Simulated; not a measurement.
Theory: DFT PBE, scalar-relativistic, plane waves, PAW. Cutoff 420 eV, Γ-centred meshes of about 0.25 Å⁻¹ or finer for metals and 0.3 Å⁻¹ for insulators (2π included), Gaussian smearing. No spin polarisation.

All energies are static (0 K, no zero-point motion).

Two relaxed structures of La₆N:

A.

```cif
data_structure
_symmetry_space_group_name_H-M 'P4/mmm'
_symmetry_Int_Tables_number 123
_cell_length_a 3.8073
_cell_length_b 3.8073
_cell_length_c 15.4995
_cell_angle_alpha 90.000
_cell_angle_beta 90.000
_cell_angle_gamma 90.000
_cell_volume 224.68
loop_
_atom_site_label
_atom_site_type_symbol
_atom_site_symmetry_multiplicity
_atom_site_Wyckoff_symbol
_atom_site_fract_x
_atom_site_fract_y
_atom_site_fract_z
_atom_site_occupancy
La1 La 2 h 0.50000 0.50000 0.84583 1
La2 La 1 a 0.00000 0.00000 0.00000 1
La3 La 2 g 0.00000 0.00000 0.66242 1
La4 La 1 d 0.50000 0.50000 0.50000 1
N1 N 1 c 0.50000 0.50000 0.00000 1
```

B.

```cif
data_structure
_symmetry_space_group_name_H-M 'P-31m'
_symmetry_Int_Tables_number 162
_cell_length_a 6.6222
_cell_length_b 6.6222
_cell_length_c 6.1491
_cell_angle_alpha 90.000
_cell_angle_beta 90.000
_cell_angle_gamma 120.000
_cell_volume 233.53
loop_
_atom_site_label
_atom_site_type_symbol
_atom_site_symmetry_multiplicity
_atom_site_Wyckoff_symbol
_atom_site_fract_x
_atom_site_fract_y
_atom_site_fract_z
_atom_site_occupancy
La1 La 6 k 0.31589 0.00000 0.23148 1
N1 N 1 a 0.00000 0.00000 0.00000 1
```

Task: Which is lower in energy, and by how much?

Result: A is lower, by 20 meV/atom. A has space group P4/mmm (No. 123), 32.1 Å³/atom and no gap on its mesh; B has space group P-31m (No. 162), 33.4 Å³/atom and no gap. Counting La atoms around N (those within 1.25 times the shortest such distance or 1.15 times the sum of covalent radii; a plus sign parts nearer from farther groups), A has N 2+4 and B has N 6. The denser one is the lower, and pressure would at first widen the difference. In A, La on a site of symmetry 4mm has 1 N at 2.39 Å and 12 La at 3.60–3.92 Å; La on a site of symmetry 4/mmm is surrounded by 4 N at 2.69 Å and 12 La at 3.60–3.81 Å; N has 2 La at 2.39 Å and 4 La at 2.69 Å; 2 more sites not described. In B, around La lie 1 N at 2.53 Å and 12 La at 3.53–4.11 Å; N has 6 La at 2.53 Å. Both come from trial cells of a structure search, whose lowest cell (P-3m1, 32.3 Å³/atom) lies 12 meV/atom below the lower of the two.

For metals, differences of a few meV/atom aren't resolved. A magnetic state wasn't ruled out in cells without spin, among them P4/mmm, P-31m. With atoms moved at random, A came back. B had no clear such test and can be a saddle point. Some candidate types were left out of the draw beforehand, so a known form may be missing.

Timing: 3 of the runs behind this (PBE cell relaxation; inputs of 7 atoms) took 3.9 to 6.7 min of wall time each, on one thread of Intel Xeon at 2.5 GHz (Skylake/Cascade Lake). Launch command: `dft run input.yaml --threads 1 --pin off --max-ram 2560MiB --backend cpu --events-out ev --progress --plain --runs-dir out`. The hosts were shared, so the times are rough. The program was a development build.
